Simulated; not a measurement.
Two states of RbHOF

```
Rb O H F
1.0
    12.11946   -0.07198    0.62477
    -0.02190    3.90389    0.11945
     0.28810    0.18101    5.96149
Rb O H F
4 4 4 4
Direct
  0.13957 0.74235 0.53074
  0.35902 0.24735 0.02828
  0.63697 0.74234 0.97773
  0.85956 0.24965 0.46988
  0.44662 0.75651 0.78249
  0.05089 0.25267 0.29043
  0.95106 0.74586 0.71146
  0.55240 0.25074 0.20479
  0.94082 0.74996 0.89591
  0.56281 0.24936 0.40924
  0.44209 0.74095 0.59271
  0.06175 0.25034 0.10050
  0.20430 0.25286 0.77434
  0.29538 0.75130 0.28314
  0.70198 0.24294 0.73364
  0.79785 0.74443 0.22113
```

Level: PBE; 420 eV; 2×5×3 (shifted by 0.5, 0, 0.5 steps) mesh; fermi-dirac occupations (width 0.1 eV); the program, fixed geometry.

State A: O5 up, O6 up, O7 up, O8 up (collinear spin). State B: no moments (collinear spin).

Q: Compare the two self-consistent states.

A: State A is lower by 61.8 meV an atom at zero smearing; in free energy at this smearing B lies +46.5 meV an atom from A.

| state | free energy (meV/atom) | largest moment in a small sphere (μB) | net moment (μB/cell) | gap on mesh (eV) | pressure (GPa) | largest force (eV/Å) |
| --- | --- | --- | --- | --- | --- | --- |
| A | 0.0 | 0.38 | 3.98 | 0.15 | 2.7 | 6.18 |
| B | 46.5 | 0.00 | 0.00 | metal | 2.5 | 6.21 |

Origin: a known structure type with other elements, at an estimated volume, so it need not be a known compound. Caveats: the k mesh is coarse if the cell is a metal; atoms or cell far from equilibrium; the gap is not wide against the smearing; the input typed no starting moments; the Fermi level lies in a narrow band between gaps, which spin or distortion may split.

Run times: of two timed runs behind this (inputs of 16 atoms), the shorter took 1.7 min of wall time and the longer 2.6 min, on 2 threads (processor not recorded). The program was a development build.
